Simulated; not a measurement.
The cell is InGaAs2, ordered on the zincblende lattice (P-4m2) with 4 atoms a cell; cell and atoms were relaxed with r2SCAN. It is tetragonal, P-4m2 (No. 115); a = 4.156 Å, c = 5.914 Å in the conventional setting, 25.53 Å³ an atom. Ga has 4 As at 2.48 Å; As has 2 Ga at 2.48 Å and 2 In at 2.62 Å; In has 4 As at 2.62 Å.

```xyz
4
Lattice="4.1560 0.0000 0.0000 0.0000 4.1560 0.0000 0.0000 0.0000 5.9135" Properties=species:S:1:pos:R:3 pbc="T T T"
Ga    0.0000    0.0000    0.0000
As    0.0000    2.0780    1.3605
In    2.0780    2.0780    2.9568
As    2.0780    0.0000    4.5530
```

3 runs of a plane-wave code on this cell differ in the functional (and in the settings that go with it). Levels are in eV from each run's valence top; v1 is the last filled band, c1 the first empty one.

Run A, mean stress +0.2 GPa (compression positive):
```
point     v4     v3     v2     v1    c1    c2
    Γ  -2.75  -0.14   0.00   0.00  0.66  2.15
    X  -3.44  -3.13  -1.56  -0.92  2.83  3.93
    M  -2.84  -2.68  -2.68  -2.50  2.06  2.06
    Z  -2.04  -2.04  -1.31  -1.31  2.60  2.68
    R  -1.53  -1.17  -1.14  -0.82  1.30  1.83
    A  -3.53  -3.40  -3.28  -3.28  5.15  5.15
```

Run B, mean stress +2.4 GPa (compression positive):
```
point     v4     v3     v2     v1    c1    c2
    Γ  -2.52  -0.17  -0.14   0.00  0.00  1.58
    X  -3.19  -2.92  -1.45  -0.84  2.05  3.11
    M  -2.63  -2.47  -2.47  -2.29  1.49  1.49
    Z  -1.89  -1.89  -1.21  -1.21  1.89  2.01
    R  -1.41  -1.10  -1.07  -0.75  0.60  1.10
    A  -3.24  -3.14  -3.05  -3.05  4.22  4.28
```

Run C, mean stress 0.0 GPa (compression positive):
```
point     v4     v3     v2     v1    c1    c2
    Γ  -2.61  -0.16   0.00   0.00  0.30  1.85
    X  -3.27  -2.99  -1.50  -0.86  2.37  3.50
    M  -2.73  -2.56  -2.56  -2.37  1.77  1.77
    Z  -1.95  -1.95  -1.24  -1.24  2.18  2.30
    R  -1.47  -1.13  -1.10  -0.77  0.93  1.48
    A  -3.33  -3.25  -3.13  -3.13  4.60  4.67
```

Task: Match the runs to PBE, r2SCAN, HSE06.

Result: A is HSE06, B is PBE, C is r2SCAN. In order of the gap: PBE 0, r2SCAN 0.30, HSE06 0.66 eV.

Note: simulated data, non-magnetic, for a generated structure that need not be the stable one.

No spin-orbit coupling is included; it can move band edges with weight on the heavy atoms by tenths of an eV.

The stress of a hybrid is loosely converged in these runs.

The meshes of the hybrids are coarse, so their gaps aren't converged to the digits shown.

Wall-clock times with 4 atoms in the input: PBE band structure, 13 s; r2SCAN single point, 16 s; PBE relaxation, 33 s; r2SCAN relaxation, 51 s; HSE06 single point, 2.3 min. They ran on 2 threads of Arm Neoverse V1. Launch command: `dft run input.yaml --threads 2 --pin off --max-ram 2211MiB --backend cpu --events-out ev --progress --plain --runs-dir out`. Each time covers all that its run computed. The hosts were shared with other jobs. The program was a development build.
